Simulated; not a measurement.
Level of theory: DFT PBE, scalar-relativistic, plane waves, PAW. All cells share a 420 eV cutoff and Γ-centred k meshes spaced about 0.3 Å⁻¹ or finer (0.25 for metals, 2π included). No spin polarisation.

These are static total energies at zero pressure.

Compare these two cells of Si2Te4S, each relaxed at this level.

A. Space group I4/m (No. 87), tetragonal, a = 7.776 Å, c = 6.783 Å. Si is surrounded by 4 Te at 2.65 Å; around Te lie 2 Si at 2.65 Å and 1 S at 2.81 Å; S has 4 Te at 2.81 Å.

B. Space group P2/m (No. 10), monoclinic, a = 6.944 Å, b = 3.889 Å, c = 7.048 Å, β = 106.2°. Si on its first site is surrounded by 6 Te at 2.76–2.78 Å; Si on its second site has 6 Te at 2.79–2.83 Å; Te on its first site is surrounded by 3 Si at 2.78–2.79 Å and 1 S at 2.82 Å; Te on its second site has 3 Si at 2.76–2.83 Å and 2 S at 2.97 Å; around S lie 6 Te at 2.82–2.97 Å.

Question: Which form is favoured at zero pressure, and by what margin per atom?

Answer: B is lower, by 50 meV/atom. A has space group I4/m (No. 87), 29.3 Å³/atom and no gap on its mesh; B has space group P2/m (No. 10), 26.1 Å³/atom and no gap. Counting Si or Te atoms around S (for each partner element, those within 1.25 times its shortest distance or 1.15 times the sum of covalent radii, where it is the nearest in units of that sum or under 1.3), A has S 4 and B has S 6. The denser one is the lower, and pressure would at first widen the difference. Even the lower one lies +0.14 eV/atom against the reference forms of the elements (uncorrected), so neither is stable at this level. Both come from trial cells of a structure search, whose lowest cell (C2/m, 27.1 Å³/atom) lies 17 meV/atom below the lower of the two.

Spin–orbit coupling, which can matter for Te, is left out. Cells relaxed within their symmetry can be saddle points. Some structure types and database cells were kept out of the candidates from the start, so a known form may be missing.

Cost: 3 of the runs behind this (PBE cell relaxation; inputs of 7 atoms) took 66 s to 4 min of wall time each, on one thread of Intel Xeon 6975P-C (Granite Rapids). Launch command: `dft run input.yaml --threads 1 --pin off --max-ram 2560MiB --backend cpu --events-out ev --progress --plain --runs-dir out`. The hosts were shared, so the times are rough. The program was a development build.
